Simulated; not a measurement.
Level of theory: DFT PBE, scalar-relativistic, plane waves, PAW. Settings: cutoff 420 eV, Γ-centred meshes spaced at most about 0.3 Å⁻¹, and about 0.25 Å⁻¹ or finer for metals (2π included), Gaussian smearing. No spin polarisation.

Temperature and zero-point effects are left out.

Question: Which of these relaxed structures of SiP5 is the lowest in energy?
A.

```
CELL_PARAMETERS angstrom
5.22997 -5.08640 0.00000
5.22997 5.08640 0.00000
-0.55283 0.00000 4.62057
ATOMIC_POSITIONS crystal
Si 0.09067 0.09067 0.88809
Si 0.90933 0.90933 0.11191
P 0.43868 0.76504 0.93802
P 0.23496 0.56132 0.06198
P 0.28267 0.92357 0.59929
P 0.07643 0.71733 0.40071
P 0.60131 0.60131 0.62040
P 0.39869 0.39869 0.37960
P 0.56132 0.23496 0.06198
P 0.76504 0.43868 0.93802
P 0.71733 0.07643 0.40071
P 0.92357 0.28267 0.59929
```

B.

```
CELL_PARAMETERS angstrom
3.45141 0.00000 0.00000
-1.72571 2.98901 0.00000
0.00000 0.00000 9.80829
ATOMIC_POSITIONS crystal
Si 0.00000 0.00000 0.23596
P 0.33333 0.66667 0.43655
P 0.66667 0.33333 0.55712
P 0.66667 0.33333 0.12449
P 0.00000 0.00000 0.76321
P 0.33333 0.66667 0.88267
```

C.

```
CELL_PARAMETERS angstrom
3.43913 0.00000 0.00000
-1.71956 2.97837 0.00000
0.00000 0.00000 25.26648
ATOMIC_POSITIONS crystal
Si 0.00000 0.00000 0.95351
Si 0.00000 0.00000 0.04649
P 0.66667 0.33333 0.91195
P 0.33333 0.66667 0.08805
P 0.33333 0.66667 0.73838
P 0.00000 0.00000 0.69249
P 0.66667 0.33333 0.26162
P 0.00000 0.00000 0.30751
P 0.66667 0.33333 0.61796
P 0.33333 0.66667 0.57201
P 0.33333 0.66667 0.38204
P 0.66667 0.33333 0.42799
```

D.

```
CELL_PARAMETERS angstrom
5.84887 0.00000 0.00000
-2.92444 5.06527 0.00000
0.00000 0.00000 8.67355
ATOMIC_POSITIONS crystal
Si 0.00000 0.00000 0.15540
Si 0.00000 0.00000 0.84460
P 0.33333 0.66667 0.82229
P 0.00000 0.66978 0.69443
P 0.66667 0.33333 0.82229
P 0.66978 0.00000 0.69443
P 0.33022 0.33022 0.69443
P 0.33333 0.66667 0.17771
P 0.00000 0.33022 0.30557
P 0.66667 0.33333 0.17771
P 0.66978 0.66978 0.30557
P 0.33022 0.00000 0.30557
```

E.

```
CELL_PARAMETERS angstrom
3.53828 0.00000 0.00000
0.00000 3.46011 0.00000
-0.23412 0.00000 7.49348
ATOMIC_POSITIONS crystal
Si 0.00000 0.00000 0.00000
P 0.53634 0.50000 0.66428
P 0.96312 0.00000 0.67277
P 0.46366 0.50000 0.33572
P 0.03688 0.00000 0.32723
P 0.50000 0.50000 0.00000
```

Answer: C. The next of these, B, lies 56 meV/atom higher. Forms: C P-3m1; B P3m1; E P2/m; D P-31m; A C2/m. Counting P atoms around Si (those within 1.25 times the shortest such distance or 1.15 times the sum of covalent radii; a plus sign parts nearer from farther groups): C has Si 3; B has Si 3+3; E has Si 6; D has Si 3; A has Si 2. C holds Si–Si pairs (shortest 2.35 Å) and P–P nets (shortest 2.30 Å); B holds P–P nets (shortest 2.31 Å); E holds P–P chains (shortest 2.30 Å); D holds P–P nets (shortest 2.25 Å); A holds Si–Si pairs (shortest 2.27 Å) and P–P chains (shortest 2.22 Å). All come from invented guesses.

The k mesh leaves some 4 meV/atom of noise in the energy of each metallic cell. No dispersion correction is applied, so the spacing and binding between layers, chains or molecules are poorly described (P-3m1, P3m1, P-31m, C2/m), and this can change margins and order among such cells. In P3m1, P2/m an odd number of electrons in the primitive cell allows no gap without spin; a larger cell or a magnetic state could open one. Cells relaxed within their symmetry can be saddle points. Some types were kept out of the candidates beforehand, so the set may lack a known form.
